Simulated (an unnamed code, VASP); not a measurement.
SiN in VASP and in the unnamed code

```
CELL_PARAMETERS angstrom
-0.07139 2.09195 2.05841
2.04906 -0.02296 2.00998
1.99783 1.99229 0.02827
ATOMIC_POSITIONS crystal
N 0.48406 0.51426 0.49925
Si 0.00753 0.99576 0.99314
```

The cell was built by a generator and needn't be a form met in nature.

Alike in both runs: task single point; functional LDA; k mesh 7 × 7 × 8; no spin polarisation.

|  | VASP | unnamed code |
| --- | --- | --- |
| version | VASP 6.6.1 | unnamed code |
| potentials or method | VASP PAW LDA potentials, release 64 (N, Si) | PAW plane waves |
| plane-wave cutoff (eV) | 520 | 420 |
| occupations | tetrahedron | tetrahedron-uncorrected |
| valence electrons in the cell | 9 | 9 |

VASP gave:

| Item | Value |
| --- | --- |
| gap on the k mesh at the Fermi level (eV) | none |
| pressure (GPa) | 17.5 |
| largest component of the traceless stress (GPa) | 1.26 |
| rms of the force components (eV/Å) | 0.172 |

Estimate the unnamed code's values.

gap on the k mesh at the Fermi level (eV): none; pressure (GPa): 17.4; largest component of the traceless stress (GPa): 1.15; rms of the force components (eV/Å): 0.181.

Atom by atom the forces differ by 0.009 eV/Å (rms over components). A gap of «none» marks a metal or a gap that the smearing closes. The unnamed code warned: «band_table_not_solved_further».

Caveats: the k mesh is coarse (spacing up to 0.38 Å⁻¹), so the values aren't converged; so large a pressure means that the cell lies far from this level's equilibrium, or that cutoff or potentials fall short (VASP); tetrahedron occupations give inexact forces and stress in metals.

Time and hardware:

|  | VASP | unnamed code |
| --- | --- | --- |
| wall time | not given | 3.6 s |
| run on | 1 core | 1 thread |
| processor | Intel Xeon Platinum 8488C (Sapphire Rapids) | Arm Neoverse V1 |
| launch command | `mpirun -np 1 vasp_std > vasp.out` | `dft run input.yaml --threads 1 --pin off --max-ram 2560MiB --backend cpu --events-out ev --progress --plain --runs-dir out` |

Each run was timed once on a host shared with other jobs, which can slow it. A run may also have computed things that aren't shown. The unnamed code was a development build.
